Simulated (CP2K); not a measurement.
EuS, 2 atoms in the cell. The structure is cubic, space group Pm-3m (No. 221). The conventional cell has a = 3.619 Å, b = 3.619 Å, c = 3.619 Å, α = 90.00°, β = 90.00°, γ = 90.00°. Around Eu (site symmetry m-3m) lie 8 S at 3.13 Å. S (site symmetry m-3m) has 8 Eu at 3.13 Å as nearest neighbours. Measurements of this composition are mostly on another form, of space group No. 225.

* Program: CP2K 2026.2
* Task: single point
* Functional: LDA
* Potentials or basis: GTH_POTENTIALS Eu GTH-PADE-q17, S GTH-PADE-q6; DZVP-MOLOPT-SR-GTH basis
* Density cutoff: 6123 eV
* k mesh: 5 × 5 × 5
* Occupations: gaussian, width 0.05 eV
* Spin: collinear spin, ferromagnetic start
* Starting moments: [7.0, 0.0] μB
* Hubbard terms: Eu f U = 4.0 eV
* SCF solver: diagonalisation with k points
* Quickstep method: GPW
* EPS_DEFAULT: 1.0E-9
* EPS_SCF: 1.0E-6
* MAX_SCF: 150
* SCF_GUESS: ATOMIC
* k points reduced by the point group: yes
* Mesh centred on Gamma: yes
* CHOLESKY: OFF
* EPS_EIGVAL: 1.0E-7
* MIXING METHOD: BROYDEN_MIXING
* MIXING ALPHA: 0.2
* NBUFFER: 10
* NGRIDS: 5
* Basis sets: Eu DZVP-MOLOPT-SR-GTH-q17, S DZVP-MOLOPT-SR-GTH-q6
* Potentials: Eu GTH-PADE-q17 of GTH_POTENTIALS, S GTH-PADE-q6 of GTH_POTENTIALS
* MULTIPLICITY of the start: 8
* ADDED_MOS: [15, 22]
* PLUS_U_METHOD: MULLIKEN
* REL_CUTOFF (Ry): 60 Ry
* U_RAMPING (eV): 0.2 eV
* MIXING BETA (1/bohr): 1.5 1/bohr
* CUTOFF of the grids: 450 Ry

Potentials or basis: GTH_POTENTIALS Eu GTH-PADE-q17, S GTH-PADE-q6; DZVP-MOLOPT-SR-GTH basis.

Command:

```console
$ OMP_NUM_THREADS=2 cp2k.psmp -i eus_scf.inp -o eus_scf.out
```

Hardware: 2 threads of Arm Neoverse N1, on a shared host.

Q: How long does it take, and how much memory?

A: Wall time 8.6 min on 2 threads of Arm Neoverse N1, on a shared host, peak memory 0.49 GiB. Counts: scf iterations 67, k points 10, basis 55, bands 30, force evaluations 1.
